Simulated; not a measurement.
Theory: DFT PBE, scalar-relativistic, plane waves, PAW. All cells share a 420 eV cutoff and Γ-centred k meshes spaced at most about 0.3 Å⁻¹ (about 0.25 or finer for metals, 2π included). No spin polarisation.

These are static total energies at zero pressure.

Question: Order these relaxed structures of Be2B3 by energy, lowest first, with the energy over the lowest of them.
1.

```
Be B
1.0
     1.15408    0.66631    7.63881
    -1.15408    0.66631    7.63881
     0.00000   -1.33261    7.63881
Be B
2 3
Direct
  0.40182 0.40182 0.40182
  0.59818 0.59818 0.59818
  0.00000 0.00000 0.00000
  0.19420 0.19420 0.19420
  0.80580 0.80580 0.80580
```

2.

```
Be B
1.0
     2.68377    1.54947    2.88644
    -2.68377    1.54947    2.88644
     0.00000   -3.09895    2.88644
Be B
4 6
Cartesian
  0.0000 0.0000 7.6152
  0.0000 0.0000 5.3737
  0.0000 0.0000 1.0441
  0.0000 0.0000 3.2856
  -1.0524 -1.5495 3.6080
  1.8681 -0.1367 3.6080
  -0.8157 1.6861 3.6080
  1.0524 1.5495 5.0513
  -1.8681 0.1367 5.0513
  0.8157 -1.6861 5.0513
```

Answer: 1 (0 meV/atom), 2 (290 meV/atom). Forms: cell 1 R-3m; cell 2 R-3c. Counting B atoms around Be (those within 1.25 times the shortest such distance or 1.15 times the sum of covalent radii): cell 1 has Be 6; cell 2 has Be 6. Cell 1 holds B–B nets (shortest 1.84 Å); in cell 2 the shortest B–B distance is 2.20 Å, near bonding range too. Both come from invented guesses. The lowest form computed isn't among them: it has space group C2/m (No. 12), 7.7 Å³/atom and lies 0.64 eV/atom below the best shown. Even the lowest of the cells shown lies +0.67 eV/atom against the elements.

Cells relaxed within their symmetry can be saddle points. Some structure types and database cells were kept out of the candidates from the start, so a known form may be missing.
